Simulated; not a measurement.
BeZnSe2 as one 4-atom ordering (P-4m2) on the zincblende lattice, relaxed with r2SCAN, was run in a plane-wave code under altered settings. All numbers are computed, without spin polarisation but where a row says otherwise.

```xyz
4
Lattice="3.8131 0.0000 0.0000 0.0000 3.8131 0.0000 0.0000 0.0000 5.4660" Properties=species:S:1:pos:R:3 pbc="T T T"
Be    0.0000    0.0000    0.0000
Se    0.0000    1.9066    1.2298
Zn    1.9066    1.9066    2.7330
Se    1.9066    0.0000    4.2362
```

The base run's other keys:
```yaml
kpoints:
  mp_grid: { grid: [4, 4, 2] }
hamiltonian:
  xc: hse06
scf:
  occupations: { method: fixed }
  n_extra_bands: 5
```

It takes 18 iterations with 1539 plane waves at 420 eV and 12 k points, and leaves a mean stress of +0.52 GPa. The gap over this mesh is 3.519 eV. It ran on 4 threads of Arm Neoverse N1, with other jobs on the host.

Outcomes, with energy and stress as changes against the base:
```csv
setting,outcome,ΔF (meV/atom),Δ mean stress (GPa),gap on the mesh (eV),iterations,wall time
"PBE hybrid, exx coeff 0.35, omega 0.5 1/Å",converged,–,+0.3,3.283,18,27 s
"PBE hybrid, exx coeff 0.2, omega 0.1 1/Å",converged,–,+0.1,3.537,16,22 s
scf.occupations: fermi_dirac 0.2,converged,0.0,0.0,3.519,18,24 s
scf.convergence.dr2_threshold: 0.0001,"converged, warned",0.0,0.0,3.519,19,24 s
```
A dash marks a value that wasn't obtained or can't be compared. Stress is positive in compression. The base took 27 s. The base's mesh is coarse for a hybrid, so its own values aren't converged.

- PBE hybrid, exx coeff 0.35, omega 0.5 1/Å. That is 35 % exact exchange, screened with ω = 0.5 1/Å, against HSE06's 25 % screened at 0.208 1/Å. The mean stress moves by +0.3 GPa and the gap on the mesh by -0.236 eV (to 3.283). Totals of different functionals aren't comparable.
- PBE hybrid, exx coeff 0.2, omega 0.1 1/Å. That is 20 % exact exchange, screened with ω = 0.1 1/Å, against HSE06's 25 % screened at 0.208 1/Å. The mean stress moves by +0.1 GPa and the gap on the mesh by +0.018 eV (to 3.537). Totals of different functionals aren't comparable. The program warns that on this mesh the truncation of the exchange isn't bounded, so part of the change can be an error of the mesh.
- scf.convergence.dr2_threshold: 0.0001. It converges in 19 iterations against the base's 18. Even so loose a threshold leaves the results unchanged here, which can't be counted on. Warned: force scf threshold loose.

Within 1 meV an atom, 0.1 GPa and 0.005 eV of the base stay: scf.occupations: fermi_dirac 0.2; scf.convergence.dr2_threshold: 0.0001.

The runs are scalar-relativistic, without spin-orbit coupling.

The meshes of the hybrids are coarse, so their gaps aren't converged to the digits shown.
